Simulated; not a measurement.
# CuO (P6_3/mmc): notebook, part 2 of 2

Earlier steps stand in the parts before.

## (4) Band structure, r2SCAN+U

input.yaml reads:

```yaml
crystal:
  lattice:
    - [3.1795331, 0.0, 0.0]
    - [-1.58976655, 2.75355644, 0.0]
    - [0.0, 0.0, 4.43149073]
  atoms:
    - { symbol: Cu, position: [0.0, 0.0, 0.0] }
    - { symbol: Cu, position: [0.0, 0.0, 0.5] }
    - { symbol: O, position: [0.3333333333, 0.6666666667, 0.25] }
    - { symbol: O, position: [0.6666666667, 0.3333333333, 0.75] }
hamiltonian:
  xc: r2scan
  pseudopotentials: { kind: paw }
  hubbard: { sites: [{ species: Cu, l: d, u_eff: 4.5 }] }
kpoints:
  mp_grid: { grid: [10, 10, 6] }
  band_path:
    path:
      - [[0.0, 0.0, 0.0], [0.5, 0.0, 0.0], [0.3333333333, 0.3333333333, 0.0], [0.0, 0.0, 0.0], [0.0, 0.0, 0.5], [0.5, 0.0, 0.5], [0.3333333333, 0.3333333333, 0.5], [0.0, 0.0, 0.5]]
      - [[0.5, 0.0, 0.5], [0.5, 0.0, 0.0]]
      - [[0.3333333333, 0.3333333333, 0.0], [0.3333333333, 0.3333333333, 0.5]]
    npoints: 14
scf:
  occupations: { method: fermi_dirac, width: 0.05 }
  n_extra_bands: 10
output:
  forces: true
  stress: true
  eigenvalues: true
  fatbands: false
```

Potentials or basis: built-in PAW.

The run is started by

```console
dft run input.yaml --threads 2 --pin off --max-ram 5632MiB --backend cpu --events-out ev --progress --plain --runs-dir out
```

Standard output:

```text
Warning: RAYON_NUM_THREADS=2 ignored (pool sized by the plan → 2); use --threads N
Cu: projections on atomic orbitals take those of the free atom [Ne] 3s2 3p6 3d10 4s1, of charge +0.00 (hamiltonian.pseudopotentials.projection_atoms); the dataset's partial waves leave at most 2.0e-6 of an orbital's norm unspanned inside its sphere
O: projections on atomic orbitals take those of the free atom [He] 2s2 2p4, of charge +0.00 (hamiltonian.pseudopotentials.projection_atoms); the dataset's partial waves leave at most 1.9e-8 of an orbital's norm unspanned inside its sphere
scf.n_extra_bands = 10 over 25 filled bands (N_el = 50.0): the run solves 35 bands
Engine: dft, x86_64-unknown-linux-gnu
Pseudopotentials: kind: paw
Pseudopotential: Cu, paw, valence charge 19, recommended cutoff 500 eV (meta_gga), Cu.paw
Pseudopotential: O, paw, valence charge 6, recommended cutoff 500 eV (meta_gga), O.paw
Functional definition: r2SCAN
  parameter k0 = 0.174
  parameter k1 = 0.065
  parameter a1 = 4.9479
  exchange = r2scan_x(k0 = k0, k1 = k1, a1 = a1)
  correlation = r2scan_c
Crystal: 4 atoms, lattice volume = 38.798 Å³
Basis set: ecut = 500 eV, 971 PW (Γ), exchange–correlation on 96×96×144 points (64 copies of the dense FFT grid, shifted against one another)
Bands: 35, of which v1, the nominal top of the filled ones, is band 25 counted from 1 (24 counted from 0)
Symmetry: 24 space group operations
Space group: P63/mmc (ITA 194), of the structure as read, at distance tolerance 3.4e-5 Å
k-points: 56 of 600
Non-local potential: Cu, projectors of the file, l = 0: 3, l = 1: 2, l = 2: 3, l = 3: 1
Non-local potential: O, projectors of the file, l = 0: 2, l = 1: 2, l = 2: 1
PAW form: soft (Blöchl's): semilocal exchange-correlation on the pseudo side does not see the compensation charge
PAW frozen core: Cu, regenerated for the run's functional (the file was generated under x = pbe(κ = 0.804, μ = 0.2195149727645171), c = pbe(β = 0.06672455060314922))
PAW frozen core: O, regenerated for the run's functional (the file was generated under x = pbe(κ = 0.804, μ = 0.2195149727645171), c = pbe(β = 0.06672455060314922))
PAW one-centre angular grid: Cu, 590 points (default); XC on 160 Gauss nodes
PAW one-centre angular grid: O, 302 points (default); XC on 160 Gauss nodes
Initial density: superposition of atomic densities (chi_scale 0.1, normalization cell, long waves of neutral atoms under a Hubbard term (reshape's long-wave potential 0.00 eV rms, cloud 1.98 Å wide))
Initial wavefunctions: pseudopotential atomic-orbital guess
Functional: x = r2scan, c = r2scan; τ floored in thin density (d = 2e-4 eV/Å³)
SCF iter   1: F=—  HF=-14394.188687 eV  |F-HF|=—  |Δ(HF+E_count)|=         —  Δρ=1.29e-1  dr2=4.81e0  dr2_τ=1.95e-2  ethr=3.10e-3  ⟨swp⟩=5.2  Hψ=7387  notcnv=0  defer=7
[... 16 lines left out ...]
Internal energy: -14393.652974 eV  (E = F + TS)
E sigma→0 (E₀):  -14393.664517 eV
Entropy (-TS):   -0.023086 eV (-5.771 meV/atom)
Fermi energy:    11.536612 eV
--- Per-component energies (eV) ---
  E_band       = -908.892821
  E_kinetic    = 944.078054
  E_local      = -9667.471519  (includes V_loc(G=0)·N_el)
  E_nonlocal   = 907.768695
  E_hartree    = 4225.252489
  E_xc         = -309.812767
  E_vxc        = -452.736211  (∫ρ·V_xc dr)
  E_hubbard    = 1.761279  (on-site DFT+U / exact-exchange correction)
  E_vhub       = -39.539644  (the Hubbard potential's part of the band-sum identity)
  E_paw        = -3689.746565  (= ΣΔE_a)
  E_vpaw       = -1081.647458  (= ΣTr[D̂ρ^β])
  E_aug_tail   = 0.002047  (compensation charges beyond the density's cutoff)
  E_vtau       = 30.159012  (kinetic-family band-sum trace: ∫τ·v_τ [+ j·A + Jᵃ·Aᵃ] dr)
  E_ewald      = -6804.818589
  E_core_change = -0.666098  (= ΣΔE_core)
  E_smearing   = -0.023086  (= −TS)
  E_closure    = 0.000000  (closes the sum)
  Σ components = -14393.676060   (vs F -14393.676060, Δ=0.00e0)
--- Forces (eV/Å), atoms counted from 1 ---
  atom   1  Cu     0.00000000     0.00000000    -0.00000000
  atom   2  Cu     0.00000000     0.00000000     0.00000000
  atom   3  O      0.00000000    -0.00000000     0.00000000
  atom   4  O     -0.00000000     0.00000000     0.00000000
  max |Σ_I F_I| component: 5.55e-17 eV/Å
--- Stress (GPa, compression-positive) ---
      -14.607118      -0.000000      -0.000000
       -0.000000     -14.607118      -0.000000
       -0.000000      -0.000000      30.445862
  P = ⅓ Tr σ = 0.4105 GPa (4.105 kbar)
--- Band table (eV; the first three rows and the last of 56) ---
  k-point 0: bands = ["-103.2602", "-103.2317", "-59.3322", "-59.0654", "-59.0654", "-59.0593", "-59.0387", "-59.0387", "-8.3248", "-6.8497", "4.9572", "5.8325", "5.8325", "6.2105", "7.4898", "7.4898", "8.3947", "8.3947", "9.3166", "9.3166", "9.3286", "9.3286", "10.2109", "10.7616", "12.1732", "12.1732", "14.0475", "17.8742", "24.4045", "25.2700", "25.2700", "30.5389", "31.1518", "31.8260", "31.8260"]
  k-point 1: bands = ["-103.2575", "-103.2327", "-59.3145", "-59.0781", "-59.0636", "-59.0636", "-59.0405", "-59.0405", "-8.2388", "-6.9651", "5.1771", "5.9428", "5.9428", "6.3667", "7.5652", "7.5652", "8.0930", "8.0930", "8.7642", "8.7642", "9.7267", "10.0733", "10.0733", "10.4190", "12.0861", "12.0861", "14.5973", "17.8584", "24.5780", "25.4535", "25.4535", "29.9224", "29.9224", "30.8413", "31.0689"]
  k-point 2: bands = ["-103.2507", "-103.2363", "-59.2657", "-59.1292", "-59.0589", "-59.0589", "-59.0455", "-59.0455", "-7.9964", "-7.2654", "5.7722", "6.2659", "6.2659", "6.6764", "7.4269", "7.4269", "7.7767", "7.7767", "8.4188", "8.4188", "8.9221", "9.6210", "10.7910", "10.7910", "11.8236", "11.8236", "15.7067", "17.5686", "25.3597", "26.0084", "26.0084", "28.2526", "28.2526", "29.3986", "31.4188"]
  k-point 55: bands = ["-103.2422", "-103.2422", "-59.1975", "-59.1975", "-59.0566", "-59.0566", "-59.0556", "-59.0556", "-7.2096", "-7.2096", "5.3306", "5.3306", "6.3963", "6.3963", "7.0683", "7.0683", "8.1055", "8.1055", "8.3622", "8.3622", "9.1579", "9.1579", "9.5022", "9.5022", "12.0086", "12.0086", "19.9779", "19.9779", "22.8842", "22.8842", "24.0869", "24.0869", "30.1363", "30.1363", "33.0183"]
Occupation matrices written to <dir>
```

bands.tsv:

```text
# k_distance	band_0	band_1	band_2	band_3	band_4	band_5	band_6	band_7	band_8	band_9	band_10	band_11	band_12	band_13	band_14	band_15	band_16	band_17	band_18	band_19	band_20	band_21	band_22	band_23	band_24	band_25	band_26	band_27	band_28	band_29	band_30	band_31	band_32	band_33	band_34
[... 149 lines left out ...]
8.360887	-114.778806	-114.778806	-70.734094	-70.734094	-70.592842	-70.592842	-70.592744	-70.592744	-18.739129	-18.739129	-6.188704	-6.188704	-5.149476	-5.149476	-4.484034	-4.484034	-3.352813	-3.352813	-3.312172	-3.312172	-2.261507	-2.261507	-2.154016	-2.154016	0.513714	0.513714	8.572400	8.572400	11.337229	11.337229	12.357863	12.357863	18.720375	18.720375	21.717037
```

Wall time 18 s (2 threads of Intel Xeon Platinum 8259CL at 2.50GHz (Skylake/Cascade Lake), shared host); peak memory 0.54 GiB.

What came out:

* Free energy: -14393.6761 eV
* Pressure: 0.4 GPa
* Band gap on the k mesh: none (metal or under the smearing width)

Levels at the corners of the path, in eV from the Fermi level:
| point | band 20 | band 21 | band 22 | band 23 | band 24 | band 25 | band 26 | band 27 | band 28 | band 29 |
| --- | --- | --- | --- | --- | --- | --- | --- | --- | --- | --- |
| Γ | -2.22 | -2.21 | -2.21 | -1.33 | -0.78 | 0.64 | 0.64 | 2.51 | 6.34 | 12.87 |
| M | -2.78 | -2.68 | -2.27 | -2.20 | -2.18 | 0.29 | 0.57 | 7.95 | 8.04 | 11.20 |
| K | -2.61 | -2.61 | -2.22 | -1.17 | -1.17 | -0.88 | -0.88 | 8.57 | 10.76 | 10.76 |
| Γ | -2.22 | -2.21 | -2.21 | -1.33 | -0.78 | 0.64 | 0.64 | 2.51 | 6.34 | 12.87 |
| A | -3.45 | -2.67 | -2.67 | -0.15 | -0.15 | -0.15 | -0.15 | 5.26 | 5.26 | 15.41 |
| L | -3.00 | -2.70 | -2.70 | -0.62 | -0.62 | -0.60 | -0.60 | 7.23 | 7.23 | 11.50 |
| H | -3.31 | -2.26 | -2.26 | -2.15 | -2.15 | 0.51 | 0.51 | 8.57 | 8.57 | 11.34 |
| A | -3.45 | -2.67 | -2.67 | -0.15 | -0.15 | -0.15 | -0.15 | 5.26 | 5.26 | 15.41 |
| L | -3.00 | -2.70 | -2.70 | -0.62 | -0.62 | -0.60 | -0.60 | 7.23 | 7.23 | 11.50 |
| M | -2.78 | -2.68 | -2.27 | -2.20 | -2.18 | 0.29 | 0.57 | 7.95 | 8.04 | 11.20 |
| K | -2.61 | -2.61 | -2.22 | -1.17 | -1.17 | -0.88 | -0.88 | 8.57 | 10.76 | 10.76 |
| H | -3.31 | -2.26 | -2.26 | -2.15 | -2.15 | 0.51 | 0.51 | 8.57 | 8.57 | 11.34 |

Eigenvalues of the final occupation matrices:
| site | spin | trace | eigenvalues |
| --- | --- | --- | --- |
| site 1 | 1 | 4.78 | 0.90 0.90 0.99 1.00 1.00 |
| site 2 | 1 | 4.78 | 0.90 0.90 0.99 1.00 1.00 |

Caveat: the run has no spin polarisation; U without spin polarisation on a metal has little footing; the PAW data sets come from PBE, with cores solved anew for the run's functional, which leaves a small shift of forces and pressure.

## (5) Single point, PBE, 9.12 Å³/atom (volume scaled by 0.94)

input.yaml reads:

```yaml
crystal:
  lattice:
    - [3.114626457, 0.0, 0.0]
    - [-1.5573132285, 2.6973456382, 0.0]
    - [0.0, 0.0, 4.34102676]
  atoms:
    - { symbol: Cu, position: [0.0, 0.0, 0.0] }
    - { symbol: Cu, position: [0.0, 0.0, 0.5] }
    - { symbol: O, position: [0.3333333333, 0.6666666667, 0.25] }
    - { symbol: O, position: [0.6666666667, 0.3333333333, 0.75] }
hamiltonian:
  xc: pbe
  pseudopotentials: { kind: nc, accuracy: standard }
kpoints:
  mp_grid: { grid: [10, 10, 6] }
scf:
  occupations: { method: fermi_dirac, width: 0.05 }
output:
  forces: true
  stress: true
  eigenvalues: true
  write_density: true
  write_potential: true
  elf: true
  volumetric_format: npy
```

Potentials or basis: PseudoDojo standard (PBE files).

The run is started by

```console
dft run input.yaml --threads 2 --pin off --max-ram 5632MiB --backend cpu --events-out ev --progress --plain --runs-dir out
```

Run time: 11 s. Hardware: 2 threads of Intel Xeon Platinum 8259CL at 2.50GHz (Skylake/Cascade Lake), shared host; peak memory 0.52 GiB.

It converged, with:

```
Free energy            : -11215.3066 eV
Pressure               : 19.9 GPa
Band gap on the k mesh : none (metal or under the smearing width)
```

Caveat: the run has no spin polarisation; semilocal functionals often make such compounds metallic where correlation or magnetic order opens a gap, which also shifts bond lengths.

## (6) Single point, PBE, 9.31 Å³/atom (volume scaled by 0.96)

Edit input.yaml of step 5 so:

```diff
@@ -2,5 +2,5 @@
   lattice:
-    - [3.114626457, 0.0, 0.0]
-    - [-1.5573132285, 2.6973456382, 0.0]
-    - [0.0, 0.0, 4.34102676]
+    - [3.1365611688, 0.0, 0.0]
+    - [-1.5682805844, 2.7163416559, 0.0]
+    - [0.0, 0.0, 4.3715983782]
   atoms:
```

Potentials or basis: PseudoDojo standard (PBE files).

The run is started by

```console
dft run input.yaml --threads 2 --pin off --max-ram 5632MiB --backend cpu --events-out ev --progress --plain --runs-dir out
```

Run time: 12 s. Hardware: 2 threads of Intel Xeon Platinum 8259CL at 2.50GHz (Skylake/Cascade Lake), shared host; peak memory 0.53 GiB.

Results (log left out):

* Free energy: -11215.3902 eV
* Pressure: 14.7 GPa
* Band gap on the k mesh: none (metal or under the smearing width)

Caveat: the run has no spin polarisation; semilocal functionals often make such compounds metallic where correlation or magnetic order opens a gap, which also shifts bond lengths.

## (7) Single point, PBE, 9.51 Å³/atom (volume scaled by 0.98)

Edit input.yaml of step 6 so:

```diff
@@ -2,5 +2,5 @@
   lattice:
-    - [3.1365611688, 0.0, 0.0]
-    - [-1.5682805844, 2.7163416559, 0.0]
-    - [0.0, 0.0, 4.3715983782]
+    - [3.1581933087, 0.0, 0.0]
+    - [-1.5790966543, 2.7350756386, 0.0]
+    - [0.0, 0.0, 4.4017482853]
   atoms:
@@ -21,5 +21 @@
   eigenvalues: true
-  write_density: true
-  write_potential: true
-  elf: true
-  volumetric_format: npy
```

The run is started by

```console
dft run input.yaml --threads 2 --pin off --max-ram 5632MiB --backend cpu --events-out ev --progress --plain --runs-dir out
```

It took 8.9 s on 2 threads of Intel Xeon Platinum 8259CL at 2.50GHz (Skylake/Cascade Lake), shared host; peak memory 0.53 GiB.

The run converged. Its results:

- Free energy: -11215.4503 eV
- Pressure: 10.2 GPa
- Band gap on the k mesh: none (metal or under the smearing width)

Caveat: the run has no spin polarisation; semilocal functionals often make such compounds metallic where correlation or magnetic order opens a gap, which also shifts bond lengths.

## (8) Single point, PBE, 9.70 Å³/atom

Edit input.yaml of step 7 so:

```diff
@@ -2,5 +2,5 @@
   lattice:
-    - [3.1581933087, 0.0, 0.0]
-    - [-1.5790966543, 2.7350756386, 0.0]
-    - [0.0, 0.0, 4.4017482853]
+    - [3.1795331, 0.0, 0.0]
+    - [-1.58976655, 2.75355644, 0.0]
+    - [0.0, 0.0, 4.43149073]
   atoms:
```

The run is started by

```console
dft run input.yaml --threads 2 --pin off --max-ram 5632MiB --backend cpu --events-out ev --progress --plain --runs-dir out
```

Wall time 8.9 s (2 threads of Intel Xeon Platinum 8259CL at 2.50GHz (Skylake/Cascade Lake), shared host); peak memory 0.54 GiB.

It converged, with:

```
Free energy            : -11215.4895 eV
Pressure               : 6.1 GPa
Band gap on the k mesh : none (metal or under the smearing width)
```

Caveat: the run has no spin polarisation; semilocal functionals often make such compounds metallic where correlation or magnetic order opens a gap, which also shifts bond lengths.

## (9) Single point, PBE, 9.89 Å³/atom (volume scaled by 1.02)

Edit input.yaml of step 8 so:

```diff
@@ -2,5 +2,5 @@
   lattice:
-    - [3.1795331, 0.0, 0.0]
-    - [-1.58976655, 2.75355644, 0.0]
-    - [0.0, 0.0, 4.43149073]
+    - [3.2005902243, 0.0, 0.0]
+    - [-1.6002951121, 2.7717924446, 0.0]
+    - [0.0, 0.0, 4.460839206]
   atoms:
```

Potentials or basis: PseudoDojo standard (PBE files).

The run is started by

```console
dft run input.yaml --threads 2 --pin off --max-ram 5632MiB --backend cpu --events-out ev --progress --plain --runs-dir out
```

It took 8.4 s on 2 threads of Intel Xeon Platinum 8259CL at 2.50GHz (Skylake/Cascade Lake), shared host; peak memory 0.54 GiB.

Results (log left out):

```
Free energy            : -11215.5099 eV
Pressure               : 2.4 GPa
Band gap on the k mesh : none (metal or under the smearing width)
```

Caveat: the run has no spin polarisation; semilocal functionals often make such compounds metallic where correlation or magnetic order opens a gap, which also shifts bond lengths.

## (10) Single point, PBE, 10.09 Å³/atom (volume scaled by 1.04)

Edit input.yaml of step 9 so:

```diff
@@ -2,5 +2,5 @@
   lattice:
-    - [3.2005902243, 0.0, 0.0]
-    - [-1.6002951121, 2.7717924446, 0.0]
-    - [0.0, 0.0, 4.460839206]
+    - [3.22137386, 0.0, 0.0]
+    - [-1.61068693, 2.7897916011, 0.0]
+    - [0.0, 0.0, 4.489806506]
   atoms:
```

The run is started by

```console
dft run input.yaml --threads 2 --pin off --max-ram 5632MiB --backend cpu --events-out ev --progress --plain --runs-dir out
```

It took 8.9 s on 2 threads of Intel Xeon Platinum 8259CL at 2.50GHz (Skylake/Cascade Lake), shared host; peak memory 0.54 GiB.

It converged, with:

* Free energy: -11215.5136 eV
* Pressure: -0.9 GPa
* Band gap on the k mesh: none (metal or under the smearing width)

Caveat: the run has no spin polarisation; semilocal functionals often make such compounds metallic where correlation or magnetic order opens a gap, which also shifts bond lengths.

## (11) Single point, PBE, 10.28 Å³/atom (volume scaled by 1.06)

Edit input.yaml of step 10 so:

```diff
@@ -2,5 +2,5 @@
   lattice:
-    - [3.22137386, 0.0, 0.0]
-    - [-1.61068693, 2.7897916011, 0.0]
-    - [0.0, 0.0, 4.489806506]
+    - [3.2418927181, 0.0, 0.0]
+    - [-1.620946359, 2.8075614535, 0.0]
+    - [0.0, 0.0, 4.5184047708]
   atoms:
@@ -21 +21,5 @@
   eigenvalues: true
+  write_density: true
+  write_potential: true
+  elf: true
+  volumetric_format: npy
```

The run is started by

```console
dft run input.yaml --threads 2 --pin off --max-ram 5632MiB --backend cpu --events-out ev --progress --plain --runs-dir out
```

Wall time 12 s (2 threads of Intel Xeon Platinum 8259CL at 2.50GHz (Skylake/Cascade Lake), shared host); peak memory 0.56 GiB.

Results (log left out):

| Property | Result |
| --- | --- |
| Free energy | -11215.5022 eV |
| Pressure | -3.8 GPa |
| Band gap on the k mesh | none (metal or under the smearing width) |

Caveat: the run has no spin polarisation; semilocal functionals often make such compounds metallic where correlation or magnetic order opens a gap, which also shifts bond lengths.

## (12) Equation of state, PBE

Potentials or basis: PseudoDojo standard.

This step only gathers the single runs of the series.

What came out:

| Quantity | Value |
| --- | --- |
| Equilibrium volume | 10.03 Å³/atom |
| Bulk modulus at fixed shape and positions | 165 GPa |
| Pressure derivative of the bulk modulus | 4.7 |

Energy against volume, from the lowest point:
```csv
volume (Å³/atom),energy (meV/atom)
9.117,51.73
9.311,30.84
9.505,15.81
9.699,6.01
9.893,0.91
10.087,0.00
10.281,2.85
```

Caveat: the cell was scaled at fixed shape and fractional positions, which overstates the stiffness of a crystal with free parameters, most of all of layers and chains; the run has no spin polarisation.

## (13) Summary

```tsv
task	level	potentials or basis	U	cutoff (eV)	points for each segment of the path	hubbard projectors	double counting	gap on the mesh (eV)	pressure (GPa)
band structure	PBEsol	built-in PAW	-	420	14	-	-	none	-2.7
band structure	PBEsol+U	built-in PAW	Cu d U = 5.3 eV	420	14	ortho-atomic (the default)	fll (the default)	none	0.1
band structure	r2SCAN+U	built-in PAW	Cu d U = 4.5 eV	500	14	ortho-atomic (the default)	fll (the default)	none	0.4
equation of state	PBE	PseudoDojo standard	-	1252	-	-	-	-	-
```

Alike in all rows: no spin polarisation; cell as given; k mesh 10 × 10 × 6; smearing fermi-dirac 0.05 eV.

Caveats: the run has no spin polarisation; the PAW data sets come from PBE, with cores solved anew for the run's functional, which leaves a small shift of forces and pressure (some runs); U without spin polarisation on a metal has little footing (some runs); semilocal functionals often make such compounds metallic where correlation or magnetic order opens a gap, which also shifts bond lengths (some runs); the cell was scaled at fixed shape and fractional positions, which overstates the stiffness of a crystal with free parameters, most of all of layers and chains (some runs).

Absolute energies hang on the potentials; compare differences alone.
